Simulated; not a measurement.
Energy ranking of Hf4N2O structures

These are results of DFT PBE, scalar-relativistic, plane waves, PAW, not measurements. Settings: cutoff 420 eV, Γ-centred meshes spaced at most about 0.3 Å⁻¹, and about 0.25 Å⁻¹ or finer for metals (2π included), Gaussian smearing. No spin polarisation.

The zero of energy is the elements' standard structures at the same level (N₂, O₂ as molecules); no fitted shifts are applied.

These are static total energies at zero pressure. Only the structures computed here compete, so a lower one can exist. The k mesh leaves some 4 meV/atom of noise in the energy of each metallic cell. Spin–orbit coupling, which can matter for Hf, is left out.

Invented guesses were relaxed alike, and ends that match in structure were merged. ΔE counts from the first row. Coordination counts N or O atoms around Hf (for each partner element, those within 1.25 times its shortest distance or 1.15 times the sum of covalent radii, where it is the nearest in units of that sum or under 1.3; a slash parts the counts of unlike sites). The ends were matched against large subsets of the Crystallography Open Database and the Materials Project, so a missing match doesn't prove that a structure is unreported.

```csv
#,reached from,type and space group,atoms,Å³/atom,coordination,ΔE (meV/atom),gap on mesh (eV),in databases
1,a cell proposed by chemical analogy,P-3m1 (No. 164),7,13.5,Hf 3/6,0,0.00,no match
2,a cell proposed by chemical analogy,R-3m (No. 166),7,13.5,Hf 3/6,14,0.00,no match
3,a cell proposed by chemical analogy,I4/mmm (No. 139),7,13.4,Hf 4/5,21,0.00,no match
4,a cell proposed by chemical analogy,R-3m (No. 166),7,13.6,Hf 3/6,40,0.00,no match
5,Li2MgBr4 type (Cmmm),Cmmm (No. 65),7,13.4,Hf 4/5,54,0.00,no match
6,a cell proposed by chemical analogy,P4/mmm (No. 123),7,13.4,Hf 4/6,62,0.00,no match
```

The lowest: Space group P-3m1 (No. 164), trigonal, a = 3.179 Å, c = 10.796 Å. Around Hf on its first site lie 3 N at 2.25 Å, 3 O at 2.36 Å and 9 Hf at 3.18–3.21 Å; Hf on its second site has 3 N at 2.27 Å and 12 Hf at 3.16–3.21 Å; N has 6 Hf at 2.25–2.27 Å; O is surrounded by 6 Hf at 2.36 Å. Its energy over the elements is −1.62 eV/atom. A negative formation energy is needed for stability but isn't enough: competing phases decide. An observed structure of this formula, if there is one, may be missing.

Space group P-3m1 (No. 164). a = 3.179 Å, b = 3.179 Å, c = 10.796 Å, α = 90.00°, β = 90.00°, γ = 120.00°
```json
{"atom": "Hf", "site": "2d", "symmetry": "3m.", "x": "0.6667", "y": "0.3333", "z": "0.8629"}
{"atom": "Hf", "site": "2d", "symmetry": "3m.", "x": "0.6667", "y": "0.3333", "z": "0.3810"}
{"atom": "N", "site": "2c", "symmetry": "3m.", "x": "0.0000", "y": "0.0000", "z": "0.7426"}
{"atom": "O", "site": "1a", "symmetry": "-3m.", "x": "0.0000", "y": "0.0000", "z": "0.0000"}
```

The second: Space group R-3m (No. 166), trigonal, a = 3.251 Å, c = 31.084 Å. Around Hf on its first site lie 3 N at 2.28 Å and 12 Hf at 3.10–3.25 Å; Hf on its second site has 3 N at 2.21 Å, 3 O at 2.35 Å and 9 Hf at 3.10–3.25 Å; N has 6 Hf at 2.21–2.28 Å; around O lie 6 Hf at 2.35 Å. Counting N or O atoms around Hf, the first and the second both have Hf 3/6. Cells relaxed within their symmetry can be saddle points.

Space group R-3m:H (No. 166). a = 3.251 Å, b = 3.251 Å, c = 31.084 Å, α = 90.00°, β = 90.00°, γ = 120.00°
| atom | site | symmetry | x | y | z |
| --- | --- | --- | --- | --- | --- |
| Hf | 6c | 3m | 0.0000 | 0.0000 | 0.8751 |
| Hf | 6c | 3m | 0.0000 | 0.0000 | 0.7124 |
| N | 6c | 3m | 0.6667 | 0.3333 | 0.9165 |
| O | 3a | -3m | 0.0000 | 0.0000 | 0.0000 |

Some types were kept out of the candidates beforehand, so the set may lack a known form.
